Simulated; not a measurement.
**How far is PAW off for PtS?**

```xyz
2
Lattice="0.0000 2.7074 2.7074 2.7074 0.0000 2.7074 2.7074 2.7074 0.0000" Properties=species:S:1:pos:R:3 pbc="T T T"
Pt    0.0000    0.0000    0.0000
S     1.3537    1.3537    1.3537
```

Atoms are numbered in the order listed.

The structure comes from a relaxation in the same program, started in the zincblende type, and has space group F-43m. Whether it is a known phase or the ground state wasn't checked.

Spin–orbit coupling is left out, though it moves levels of the heavy atoms by tenths of an eV or more.

All numbers are computed: DFT, PBE, PAW with the program's default frozen-core files, scalar-relativistic; DFT, PBE, all-electron LAPW, scalar-relativistic.

For PAW: a Γ-centred 12×12×12 k mesh, Fermi–Dirac smearing of 0.03 eV, cutoff 420 eV, no spin polarisation. LAPW targets a basis error of 0.5 meV/atom. The runs share mesh, smearing and spin set-up. Plane-wave (PAW) pressures include the program's estimate of the Pulay term.

Stress and pressure are positive in compression.

Levels count from the Fermi level.

PAW results:

```
                      quantity     PAW
                pressure (GPa)    0.02
highest filled level at U (eV)  -0.608
  lowest empty level at U (eV)   5.375
highest filled level at W (eV)  -0.338
  lowest empty level at W (eV)   5.972
highest filled level at Γ (eV)  -3.184
  lowest empty level at Γ (eV)   0.942
```

Question: What does LAPW (all electrons) give for the same quantities?

Answer: 
```csv
quantity,LAPW
pressure (GPa),0.08
highest filled level at U (eV),-0.608
lowest empty level at U (eV),5.374
highest filled level at W (eV),-0.338
lowest empty level at W (eV),5.971
highest filled level at Γ (eV),-3.184
lowest empty level at Γ (eV),0.940
```

Of two timed runs behind this (inputs of 2 atoms), the shorter took 23 s of wall time and the longer 35 s, on one thread (processor not recorded). The program was a development build.
